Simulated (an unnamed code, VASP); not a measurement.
# One calculation of AlO2, two programs

```
CELL_PARAMETERS angstrom
2.80298 0.00000 0.00000
-1.40149 2.42745 0.00000
0.00000 0.00000 5.59381
ATOMIC_POSITIONS crystal
Al 0.33333 0.66667 0.50000
O 0.00000 0.00000 0.39233
O 0.00000 0.00000 0.60767
```

Alike in both runs: task relaxation of cell and atoms; functional PBE; k mesh 6 × 6 × 4; occupations gaussian, width 0.1 eV; no spin polarisation.

|  | VASP | unnamed code |
| --- | --- | --- |
| version | VASP 6.6.1 | unnamed code |
| potentials or method | VASP PAW PBE potentials, release 64 (Al, O) | scalar-relativistic, plane waves, PAW |
| plane-wave cutoff (eV) | 600 | 420 |
| valence electrons in the cell | 15 | 15 |

VASP gave:

```
gap on the k mesh at the Fermi level, each at its own relaxed structure (eV) : none
relaxed volume (Å³/atom)                                                     : 10.05
relaxed cell length with the largest relative difference (Å)                 : 4.285
energy change over the relaxation (meV/atom)                                 : -3449
```

Q: Which values does the unnamed code return?

A: gap on the k mesh at the Fermi level, each at its own relaxed structure (eV): none; relaxed volume (Å³/atom): 10.07; relaxed cell length with the largest relative difference (Å): 4.288; energy change over the relaxation (meV/atom): -3363.

A gap of «none» marks a metal or a gap that the smearing closes.

Caveats: the k mesh is coarse (spacing up to 0.43 Å⁻¹), so the values aren't converged; the standard files for N, O and F lose accuracy on very short bonds; the volume moved by over 15 % (VASP); an odd number of electrons without spin polarisation forces a metal; a magnetic or distorted state may lie lower.

How long it took:

|  | VASP | unnamed code |
| --- | --- | --- |
| wall time | not given | 24 s |
| run on | 1 core | 1 thread |
| processor | AMD EPYC 7R43 (Zen 3) | Arm Neoverse V1 |
| launch command | `mpirun -np 1 vasp_std > vasp.out` | `dft run input.yaml --threads 1 --pin off --max-ram 2048MiB --backend cpu --events-out ev --progress --plain --runs-dir out` |

Each run was timed once on a shared host, so it is rough. The unnamed code's time covers its whole relaxation, of 18 steps. The unnamed code was a development build.
